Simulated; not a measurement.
Computed with DFT PBE, scalar-relativistic, plane waves, PAW. Several structures of Al₂In₃ were relaxed, and the powder pattern of one of them was computed from 10° to 70° in 2θ (λ = 1.5406 Å; lines under 1 % are left out).

Cu Kα1 powder pattern (kinematic, no thermal factors).
| 2θ (°) | relative intensity |
| --- | --- |
| 16.22 | 7 |
| 22.25 | 3 |
| 23.02 | 1 |
| 25.78 | 41 |
| 27.66 | 38 |
| 32.23 | 99 |
| 32.79 | 29 |
| 34.31 | 100 |
| 36.79 | 59 |
| 42.17 | 4 |
| 43.41 | 2 |
| 45.40 | 22 |
| 48.59 | 19 |
| 50.09 | 3 |
| 52.63 | 5 |
| 52.95 | 11 |
| 53.01 | 8 |
| 54.05 | 26 |
| 55.45 | 29 |
| 57.12 | 12 |
| 58.18 | 3 |
| 59.80 | 28 |
| 63.69 | 2 |
| 65.00 | 1 |
| 65.93 | 17 |
| 68.68 | 13 |
| 68.73 | 3 |
| 69.63 | 7 |
| 69.90 | 2 |

Question: Which structure gives it?
A.

```
Al In
1.0
     3.93231    0.00000    0.00000
     0.00000    3.93231    0.00000
     0.00000    0.00000    8.90888
Al In
2 3
Direct
  0.50000 0.00000 0.59654
  0.00000 0.50000 0.59654
  0.50000 0.50000 0.17766
  0.50000 0.50000 0.84246
  0.00000 0.00000 0.34470
```

B.

```
Al In
1.0
     7.71988    0.00000    0.00000
     0.00000    7.71988    0.00000
     0.00000    0.00000    3.99188
Al In
4 6
Direct
  0.12344 0.62343 0.00000
  0.87657 0.37656 0.00000
  0.62343 0.87657 0.00000
  0.37656 0.12344 0.00000
  0.50000 0.50000 0.00000
  0.00000 0.00000 0.00000
  0.67824 0.17824 0.50000
  0.32176 0.82176 0.50000
  0.17824 0.32176 0.50000
  0.82176 0.67824 0.50000
```

C.

```
Al In
1.0
     3.84874    0.00000    0.00000
     0.00000    3.84874    0.00000
     0.00000    0.00000   15.87179
Al In
4 6
Direct
  0.50000 0.00000 0.45781
  0.50000 0.00000 0.84452
  0.00000 0.50000 0.54219
  0.00000 0.50000 0.15548
  0.50000 0.00000 0.05585
  0.50000 0.00000 0.25361
  0.50000 0.00000 0.63902
  0.00000 0.50000 0.74639
  0.00000 0.50000 0.94415
  0.00000 0.50000 0.36098
```

Answer: B. Its strongest line, at 2θ = 34.31°, has d = λ/(2 sin θ) = 2.611 Å and is the (2 1 1) reflection of the conventional P4/mbm cell with a = 7.720 Å, c = 3.992 Å. The others have their strongest lines at 24.7° (A); 36.7° (C).

The cells needn't be stable.
